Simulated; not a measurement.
# KH: the cell at several levels of theory

One table from this session's results is given with a row withheld; the runs are named, their logs left out.

Program: an electronic-structure code. PAW datasets, plane waves, zero pressure. No spin polarisation and no zero-point or thermal motion; the cell was built from a prototype and may be hypothetical.

### The cell

This is the cell as the run starts from it, not yet at rest; its lengths are not the crystal's.

The symmetry is Pm-3m (No. 221, cubic); conventional cell a = 2.891 Å, 12.08 Å³ an atom. Near K stand 8 H at 2.50 Å; near H stand 8 K at 2.50 Å.

Structure file:

```cif
data_structure
_symmetry_space_group_name_H-M 'Pm-3m'
_symmetry_Int_Tables_number 221
_cell_length_a 2.8912
_cell_length_b 2.8912
_cell_length_c 2.8912
_cell_angle_alpha 90.000
_cell_angle_beta 90.000
_cell_angle_gamma 90.000
_cell_volume 24.17
loop_
_atom_site_label
_atom_site_type_symbol
_atom_site_symmetry_multiplicity
_atom_site_Wyckoff_symbol
_atom_site_fract_x
_atom_site_fract_y
_atom_site_fract_z
_atom_site_occupancy
K1 K 1 a 0.00000 0.00000 0.00000 1
H1 H 1 b 0.50000 0.50000 0.50000 1
```

The first run:

File input.yaml:

```yaml
crystal:
  lattice:
    - [2.8912015618, 0.0, 0.0]
    - [0.0, 2.8912015618, 0.0]
    - [0.0, 0.0, 2.8912015618]
  atoms:
    - { symbol: K, position: [0.0, 0.0, 0.0] }
    - { symbol: H, position: [0.5, 0.5, 0.5] }
kpoints:
  mp_grid: { grid: [8, 8, 8] }
hamiltonian:
  xc: pbe
scf:
  occupations: { method: fermi_dirac, width: 0.02 }
relax:
  f_tol: 0.005
  cell: {}
```

Started as:

```sh
dft run input.yaml --threads 2 --pin off --max-ram 2211MiB --backend cpu --events-out ev --progress --plain --runs-dir out
```

Among the steps run: PBE: cell and atoms; r2SCAN: cell and atoms; PBEsol: cell and atoms; Relaxing with LDA; Relaxing with HSE06.

One table of the session follows, with a row left open; its other results are not shown here.

```
 level  a (Å)  volume (Å³/atom)
   PBE  3.410            19.828
r2SCAN      ?                 ?
PBEsol  3.336            18.566
   LDA  3.240            17.014
 HSE06  3.390            19.487
```

Q: Estimate the row for r2SCAN from the others.

The run gave: a (Å): 3.364; volume (Å³/atom): 19.041. In the column «a (Å)» it lies between PBEsol (3.336) and HSE06 (3.390).

LDA gives the smallest cell and PBE the largest; they differ by 16.5 % in volume, a mean of 5.2 % in length. The meshes differ: PBE 8×8×8, r2SCAN 6×6×6, PBEsol 6×6×6, LDA 6×6×6, HSE06 6×6×6.

Wall times with 2 atoms in the input: PBEsol relaxation, 3.4 s; LDA relaxation, 3.7 s; r2SCAN relaxation, 6.3 s; PBE relaxation, 6.6 s; HSE06 relaxation, 82 s. They ran on 2 threads of Intel Xeon at 2.5 GHz (Skylake/Cascade Lake). The times give a sense of scale, and aren't a controlled comparison. The hosts were shared with other jobs. The program was a development build.
